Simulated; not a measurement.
## 5 guesses for TaAl₂N₃ and where they end

All numbers below come from DFT PBE, scalar-relativistic, plane waves, PAW. Settings: cutoff 420 eV, Γ-centred meshes spaced at most about 0.3 Å⁻¹, and about 0.25 Å⁻¹ or finer for metals (2π included), Gaussian smearing. No spin polarisation in the final relaxations.

Each guess was relaxed in cell and atoms at zero pressure, within the symmetry of its start. All energies are static (0 K, no zero-point motion). Coordination counts N atoms around Al and Ta (those within 1.25 times the shortest such distance or 1.15 times the sum of covalent radii). For orderings, «n of Z unlike» gives the unlike atoms among the Z nearest shared sites at the start, averaged over those sites.

| guess | made from | start group | V start (Å³/atom) | end group | V end (Å³/atom) | coordination at the end | gap on mesh (eV) | E over the lowest end (meV/atom) |
| --- | --- | --- | --- | --- | --- | --- | --- | --- |
| 1 | Ta/Al on rock salt sites, 4.0 of 12 unlike | P-3m1 | 13.1 | P-3m1 | 9.2 | Ta 6, Al 6 | 0 | 0 |
| 2 | Ta/Al ordered on a cell of TaN | P6/mmm | 13.1 | P6/mmm | 9.9 | Ta 6, Al 6 | 0 | 863 |
| 3 | Ta/Al on nickel arsenide sites, 0.7 of 2 unlike | P-6m2 | 13.1 | ? | ? | ? | ? | ? |
| 4 | Ta/Al on nickel arsenide sites, 1.3 of 2 unlike | P6_3/mmc | 13.1 | P6_3/mmc | 9.4 | Ta 6, Al 6 | 0 | 103 |
| 5 | Ta/Al on rock salt sites, 5.3 of 12 unlike | I4/mmm | 13.1 | I4/mmm | 9.5 | Ta 6, Al 6 | 0 | 196 |

Guess 3 as it starts:

```
CELL_PARAMETERS angstrom
3.35073 0.00000 0.00000
-1.67536 2.90182 0.00000
0.00000 0.00000 16.21937
ATOMIC_POSITIONS crystal
Ta 0.00000 0.00000 0.41667
Ta 0.00000 0.00000 0.58333
Al 0.00000 0.00000 0.75000
Al 0.00000 0.00000 0.08333
Al 0.00000 0.00000 0.91667
Al 0.00000 0.00000 0.25000
N 0.33333 0.66667 0.83333
N 0.33333 0.66667 0.16667
N 0.33333 0.66667 0.50000
N 0.66667 0.33333 0.00000
N 0.66667 0.33333 0.33333
N 0.66667 0.33333 0.66667
```

Problem. Predict the end of this guess and its energy over the lowest end.

Solution. It ends in space group P-6m2 (No. 187), with a = 2.886 Å, c = 15.661 Å, 9.4 Å³/atom and no gap; its coordination is Ta 6, Al 6. It lies 77 meV/atom over the lowest end, above guess 1 and below guess 4. Counting N atoms around Al and Ta, this end and the lowest (guess 1) both have Ta 6, Al 6.

Space group P-6m2 (No. 187). a = 2.886 Å, b = 2.886 Å, c = 15.661 Å, α = 90.00°, β = 90.00°, γ = 120.00°
| atom | site | symmetry | x | y | z |
| --- | --- | --- | --- | --- | --- |
| Ta | 2g | 3m. | 0.0000 | 0.0000 | 0.4057 |
| Al | 2g | 3m. | 0.0000 | 0.0000 | 0.7659 |
| Al | 2g | 3m. | 0.0000 | 0.0000 | 0.0780 |
| N | 2h | 3m. | 0.3333 | 0.6667 | 0.8441 |
| N | 1d | -6m2 | 0.3333 | 0.6667 | 0.5000 |
| N | 1e | -6m2 | 0.6667 | 0.3333 | 0.0000 |
| N | 2i | 3m. | 0.6667 | 0.3333 | 0.3090 |

Energies over the elements count from the elements' standard structures at the same level (N₂ as a molecule), with no fitted energy shifts.

Problem. Is the lowest end bound against the elements?

Solution. Yes: its formation energy is −1.06 eV/atom. A negative formation energy is needed for stability but isn't enough: competing phases decide.

These runs have no spin–orbit coupling, which can matter for Ta. Cells relaxed within their symmetry can be saddle points. A lower structure may well exist outside this small set. Some structure types and database cells were kept out of the candidates from the start, so a known form may be missing.

Time and hardware: 5 of the runs behind this (PBE cell relaxation; inputs of 6 to 12 atoms) needed 37 s to 3 min of wall time each (median 92 s), on one thread of Arm Neoverse V2. Launch command: `dft run input.yaml --threads 1 --pin off --max-ram 2560MiB --backend cpu --events-out ev --progress --plain --runs-dir out`. The hosts were shared, and the program was a development build.
